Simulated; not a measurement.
LiF (honeycomb monolayer) at its r2SCAN geometry, run in a plane-wave code at 2 levels of theory. Note: simulated data, non-magnetic, for a generated structure that need not be the stable one.

The r2SCAN input:
```yaml
crystal:
  lattice:
    - [3.086041506, 0.0, 0.0]
    - [-1.543020753, 2.6725903413, 0.0]
    - [0.0, 0.0, 24.6]
  atoms:
    - { symbol: Li, position: [0.3333333333, 0.6666666667, 0.3333333333] }
    - { symbol: F, position: [0.6666666667, 0.3333333333, 0.3333333333] }
  periodic: [true, true, false]
kpoints:
  mp_grid: { grid: [12, 12, 1] }
  band_path:
    path: [[0.0, 0.0, 0.0], [0.5, 0.0, 0.0], [0.3333333333, 0.3333333333, 0.0]]
    npoints: 1
hamiltonian:
  xc: r2scan
scf:
  occupations: { method: fixed }
  n_extra_bands: 4
output:
  forces: true
  stress: true
  eigenvalues: true
  write_density: true
  write_potential: true
  elf: true
  volumetric_format: npy
```

Main results, then, where recorded, the levels near the gap in eV from the Fermi energy (columns number the bands from 0), one row a point of the path (Γ, M, K):
```
Crystal: 2 atoms, lattice volume = 202.894 Å³
Symmetry: 12 space group operations
Space group: P-6m2 (ITA 187)
```
```
Basis set: ecut = 500 eV, 5201 PW (Γ)
k-points: 19 of 144 (time reversal used)
SCF 1 converged in 7 iterations: F = -1017.923021 eV  dr2 = 4.69e-10
Free energy (F): -1017.923021 eV
Fermi energy:    -8.363950 eV
--- 2D stress c σ (N/m, compression-positive) ---
        0.026475       0.000000       0.000000
        0.000000       0.026475       0.000000
        0.000000       0.000000       0.000000
  P = ½ c Tr σ = 0.0265 N/m
```
```tsv
band_2	band_3	band_4	band_5	band_6	band_7
-0.609	-0.123	-0.123	7.715	8.320	8.784
-1.116	-0.535	-0.065	12.314	12.553	13.155
-1.387	-0.443	0.000	13.534	13.922	14.725
```

With r2SCAN the valence top lies at K and the conduction bottom at Γ, 7.72 eV higher; the smallest vertical gap, at Γ, is 7.84 eV.

PBE0. Against the first input these blocks differ (the band path and keys that only write files left aside):
```yaml
kpoints:
  mp_grid: { grid: [6, 6, 1] }
hamiltonian:
  xc: pbe0
```

```
Basis set: ecut = 420 eV, 3947 PW (Γ)
k-points: 7 of 36 (time reversal used)
SCF 1 stopped early in 2 iterations: F = -1015.945489 eV  dr2 = 3.47e-4
Exchange kernel: α = 0.2500, full range, Wigner–Seitz truncation, v(0) = 12785.6647 eV·Å³, q-mesh 6×6×1
SCF 2 stopped early in 7 iterations: F = -1016.002308 eV  dr2 = 3.21e-7
hybrid outer 1: dexx = +3.329e-3 eV, tail = 5.52e-6 eV
SCF 3 converged in 3 iterations: F = -1016.002426 eV  dr2 = 8.83e-10
hybrid outer 2: dexx = +1.468e-7 eV, tail = 3.90e-9 eV, Δε = 2.44e-3 eV
Free energy (F): -1016.002426 eV
Fermi energy:    -9.874743 eV
--- 2D stress c σ (N/m, compression-positive) ---
        0.049176       0.000000       0.000000
        0.000000       0.049176       0.000000
        0.000000       0.000000       0.000000
  P = ½ c Tr σ = 0.0492 N/m
```
```tsv
band_2	band_3	band_4	band_5	band_6	band_7
-0.627	-0.151	-0.151	9.339	9.824	10.292
-1.195	-0.590	-0.067	13.997	14.302	14.729
-1.477	-0.497	0.000	15.246	15.778	16.332
```

PBE0 gives an indirect gap of 9.34 eV, from K to Γ; the least direct gap is 9.49 eV at Γ. The mean stress, 0.0 N/m, is small, and the program warns that its thresholds are loose for a hybrid's stress.

The hybrids run on coarser meshes, which limits their stresses and small splittings of levels.

Totals of different functionals can't be compared.

The meshes of the hybrids are coarse, so their gaps aren't converged to the digits shown.

For some runs the program warns that the potential is rough where the density is thin, which bears on empty states near the vacuum.

Wall-clock times with 2 atoms in the input: PBE band structure, 2.5 s on 2 threads; r2SCAN single point, 5.2 s on 2 threads; r2SCAN relaxation, 7.5 s on one NVIDIA H100 GPU, with 2 threads; PBE relaxation, 20 s on one NVIDIA H100 GPU, with 2 threads; PBE0 single point, 21 s on one NVIDIA H100 GPU, with 2 threads. They ran on 2 threads of AMD EPYC 7R13 (Zen 3), plus one NVIDIA H100 GPU for 3 of the runs. This isn't a like-for-like benchmark. The hosts were shared with other jobs. The program was a development build.
